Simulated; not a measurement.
Cu2CdGeSe4 built on the stannite prototype was relaxed with 4 functionals, cell and atoms free, the symmetry of the start kept (meshes: PBE 6×6×6, r2SCAN 6×6×6, PBEsol 6×6×6, LDA 6×6×6). Values at 0 K without nuclear motion; spin polarisation is off, and the phase may be a hypothetical one.

The PBE result:
Space group I-42m (No. 121). a = 5.836 Å, b = 5.836 Å, c = 11.238 Å, α = 90.00°, β = 90.00°, γ = 90.00°
```tsv
atom	site	symmetry	x	y	z
Cu	4d	-4..	0.0000	0.5000	0.2500
Cd	2a	-42m	0.0000	0.0000	0.0000
Ge	2b	-42m	0.5000	0.5000	0.0000
Se	8i	..m	0.7320	0.7320	0.1361
```

Space group I-42m (No. 121), tetragonal; conventional cell a = 5.836 Å, c = 11.238 Å, 23.92 Å³ an atom. Around Cu lie 4 Se at 2.43 Å; around Cd lie 4 Se at 2.69 Å; around Ge lie 4 Se at 2.45 Å; around Se lie 2 Cu at 2.43 Å and 1 Ge at 2.45 Å and 1 Cd at 2.69 Å.

**Question.** Order the functionals by the relaxed volume, smallest first.
A. PBEsol
B. LDA
C. r2SCAN
D. PBE

**Answer.** B (21.89 Å³/atom), A (22.63 Å³/atom), C (23.10 Å³/atom), D (23.92 Å³/atom).

**Question.** What lattice does PBEsol give?

**Answer.** a = 5.728 Å, c = 11.033 Å; the volume differs by -5.4 % from PBE's. Cu is surrounded by 4 Se at 2.38 Å; Cd is surrounded by 4 Se at 2.64 Å; Ge is surrounded by 4 Se at 2.42 Å (further sites aren't listed).

**Question.** What lattice does r2SCAN give?

**Answer.** a = 5.772 Å, c = 11.092 Å; the volume differs by -3.4 % from PBE's. Around Cu lie 4 Se at 2.41 Å; around Cd lie 4 Se at 2.66 Å; around Ge lie 4 Se at 2.41 Å (further sites aren't listed).

**Question.** Held at the r2SCAN cell, what mean stress do LDA and PBE find, and does its sign point to their own minimum?

**Answer.** Yes. LDA -3.35 GPa, and its relaxed volume is -5.2 % from r2SCAN's; PBE +2.21 GPa, and its relaxed volume is +3.6 % from r2SCAN's. Compression counts positive, so a positive stress asks for a larger cell.

Wall times with 8 atoms in the input: LDA single point, 17 s; PBE band structure, 32 s; PBEsol relaxation, 61 s; LDA relaxation, 72 s; PBE relaxation, 88 s; r2SCAN relaxation, 2 min. They ran on 4 threads of Arm Neoverse V1. Launch command: `dft run input.yaml --threads 4 --pin off --max-ram 7372MiB --backend cpu --events-out ev --progress --plain --runs-dir out`. The times give a sense of scale, and aren't a controlled comparison. The hosts were shared, and the program was a development build.
